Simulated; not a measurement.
Computed with DFT PBE, scalar-relativistic, plane waves, PAW. All cells share a 420 eV cutoff and Γ-centred k meshes spaced at most about 0.3 Å⁻¹ (about 0.25 or finer for metals, 2π included). No spin polarisation.

Each guess is relaxed in cell and atoms at zero pressure, on a coarse mesh first where it starts far from rest and then on a converged one. The steps can't lower the symmetry of the start, but it can rise. Energies are static (0 K, no zero-point motion).

Two unrelaxed guesses for LiLu:

A.

```
Li Lu
1.0
     3.39728    0.00000    0.00000
     0.00000    3.39728    0.00000
     0.00000    0.00000    3.39728
Li Lu
1 1
Direct
  0.50000 0.50000 0.50000
  0.00000 0.00000 0.00000
```

B.

```
Li Lu
1.0
     0.00000    2.41468    2.41468
     2.41468    0.00000    2.41468
     2.41468    2.41468    0.00000
Li Lu
1 1
Direct
  0.50000 0.50000 0.50000
  0.00000 0.00000 0.00000
```

Question: Where do they end, and which end is lower?

Answer: A ends lower, by 0.37 eV/atom. A: Pm-3m at 19.6 Å³/atom → Pm-3m (caesium chloride type) at 23.9 Å³/atom; B: Fm-3m at 14.1 Å³/atom → Fm-3m (rock salt type) at 25.6 Å³/atom. Counting all near atoms (those within 1.25 times the shortest distance at each site; a plus sign parts nearer from farther groups), the end of A has Li 8+6, Lu 8+6 and the end of B has Li 6, Lu 6. End of A. Conventional cell: a = 3.627 Å. Li is surrounded by 8 Lu at 3.14 Å and 6 Li at 3.63 Å; Lu has 8 Li at 3.14 Å and 6 Lu at 3.63 Å. End of B. Conventional cell: a = 5.891 Å. Around Li lie 6 Lu at 2.95 Å; Lu has 6 Li at 2.95 Å.

Ends held by symmetry can be saddle points. Even the lowest of the cells shown lies +0.17 eV/atom against the elements. Some types were kept out of the candidates beforehand, so the set may lack a known form.
